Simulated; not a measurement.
All numbers below come from DFT PBE, scalar-relativistic, plane waves, PAW. All cells share a 420 eV cutoff and Γ-centred k meshes spaced at most about 0.3 Å⁻¹ (about 0.25 or finer for metals, 2π included). No spin polarisation.

Each guess is relaxed in cell and atoms at zero pressure, on a coarse mesh first where it starts far from rest and then on a converged one. The steps can't lower the symmetry of the start, but it can rise. Energies are static (0 K, no zero-point motion).

Two unrelaxed guesses for Si4N:

A.

```
CELL_PARAMETERS angstrom
4.11310 0.00000 0.00000
0.00000 4.11310 0.00000
0.00000 0.00000 4.11310
ATOMIC_POSITIONS crystal
Si 0.50000 0.00000 0.00000
Si 0.00000 0.50000 0.00000
Si 0.00000 0.00000 0.50000
Si 0.50000 0.50000 0.50000
N 0.00000 0.00000 0.00000
```

B.

```
CELL_PARAMETERS angstrom
-1.70364 2.81688 3.25435
1.70364 -2.81688 3.25435
1.70364 2.81688 -3.25435
ATOMIC_POSITIONS crystal
Si 0.15080 0.34410 0.80670
Si 0.84920 0.65590 0.19330
Si 0.46260 0.65590 0.80670
Si 0.53740 0.34410 0.19330
N 0.00000 0.00000 0.00000
```

**Question.** Which guess leads to the lower structure, and by how much?

**Answer.** B ends lower, by 0.36 eV/atom. A: Pm-3m at 13.9 Å³/atom → Pm-3m at 13.2 Å³/atom; B: Immm at 12.5 Å³/atom → Immm at 16.4 Å³/atom. Counting Si atoms around N (those within 1.25 times the shortest such distance or 1.15 times the sum of covalent radii, 1.27 where that leaves under three), the end of A has N 6 and the end of B has N 4. The end of B holds Si–Si nets (shortest 2.36 Å); in the end of A the shortest Si–Si distance is 2.86 Å, near bonding range too. End of A. Conventional cell: a = 4.039 Å. Around Si on a site of symmetry 4/mmm lie 2 N at 2.02 Å and 12 Si at 2.86 Å; Si on a site of symmetry m-3m is surrounded by 12 Si at 2.86 Å; N is surrounded by 6 Si at 2.02 Å. End of B. Conventional cell: a = 3.983 Å, b = 5.674 Å, c = 7.262 Å. Si is surrounded by 1 N at 1.93 Å and 3 Si at 2.36–2.37 Å; around N lie 4 Si at 1.93 Å.

Ends held by symmetry can be saddle points. Neither end is the lowest form computed: that has space group P-1 (No. 2) and lies 0.38 eV/atom below the better end. Even the lowest of the cells shown lies +0.37 eV/atom against the elements. Some types were kept out of the candidates beforehand, so the set may lack a known form.
